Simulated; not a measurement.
**Structure relaxation of Ba3Mo**

These are results of DFT PBE, scalar-relativistic, plane waves, PAW, not measurements. Cutoff 420 eV, Γ-centred k mesh, Gaussian smearing, no spin polarisation in the final step.

Ba3Mo was placed on the A15 structure type (Pm-3n, No. 223), with Mo in place of Si, Ba in place of Cr, at a guessed volume.

```xyz
8
Lattice="6.4208 0.0000 0.0000 0.0000 6.4208 0.0000 0.0000 0.0000 6.4208" Properties=species:S:1:pos:R:3 pbc="T T T"
Ba    0.0000    3.2104    1.6052
Ba    0.0000    3.2104    4.8156
Ba    1.6052    0.0000    3.2104
Ba    4.8156    0.0000    3.2104
Ba    3.2104    4.8156    0.0000
Ba    3.2104    1.6052    0.0000
Mo    0.0000    0.0000    0.0000
Mo    3.2104    3.2104    3.2104
```

Cell and atoms relax at zero pressure; the relaxation can't lower the symmetry of the start.

Energies over the elements count from the elements' standard structures at the same level, with no empirical corrections.

(1) Which crystal results?

(2) What are its volume, energy, density and gap?

Answers

(1) It keeps Pm-3n (No. 223). The result has the A15 structure. Conventional cell: a = 6.726 Å. Around Ba lie 2 Ba at 3.36 Å, 4 Mo at 3.76 Å and 8 Ba at 4.12 Å; Mo is coordinated by 12 Ba at 3.76 Å.

```xyz
8
Lattice="6.7255 0.0000 0.0000 0.0000 6.7255 0.0000 0.0000 0.0000 6.7255" Properties=species:S:1:pos:R:3 pbc="T T T"
Ba    0.0000    3.3628    1.6814
Ba    0.0000    3.3628    5.0441
Ba    1.6814    0.0000    3.3628
Ba    5.0441    0.0000    3.3628
Ba    3.3628    5.0441    0.0000
Ba    3.3628    1.6814    0.0000
Mo    0.0000    0.0000    0.0000
Mo    3.3628    3.3628    3.3628
```

(2) The volume per atom is 38.03 Å³, the density is 5.55 g/cm³ and the energy over the elements is 1.13 eV/atom. The gap on the 6×6×6 mesh is 0 eV (a metal).

The final run used a 6×6×6 mesh on its 8-atom cell and 0.10 eV smearing. The k mesh leaves about 4 meV/atom of noise in metals. Symmetry constrained the relaxation, so the result can be a saddle point.

Cost: 3 runs of about 2.7 core-minutes in all, on Arm Neoverse V2 (shared hosts).